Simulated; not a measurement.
## AgAu: zone-centre modes

Computed with an electronic-structure code, DFT PBE, scalar-relativistic, plane waves, PAW. Settings: 420 eV plane-wave cutoff, Γ-centred 18×18×14 mesh, Fermi-Dirac smearing of 0.15 eV. No spin polarisation. Phonons by linear response, acoustic sum rule imposed.

The cell, relaxed at this level:
```xyz
2
Lattice="2.9176 0.0000 0.0000 0.0000 2.9176 0.0000 0.0000 0.0000 4.1924" Properties=species:S:1:pos:R:3 pbc="T T T"
Ag    0.0000    0.0000    0.0000
Au    1.4588    1.4588    2.0962
```

The cell was found from a structure generator's guess, not taken from experiment. In a metal, frequencies depend on the k mesh and the smearing, soft modes most. Spin–orbit coupling is left out, which matters for heavy elements.

(1) Is this structure stable against zone-centre distortions?

(2) List the optical modes at Γ (i marks imaginary ones).

## Answers

(1) Yes, at Γ: no optical mode is imaginary. Strains and other wave vectors aren't tested by this run.

(2)
```tsv
frequency (cm⁻¹)	degeneracy
91	2
147	1
```

The PBE phonon run behind this needed 3.3 min of wall time on one thread of Intel Xeon 6975P-C (Granite Rapids), with a peak memory of 1.4 GiB. The host was shared, so the time is rough. The program was a development build.
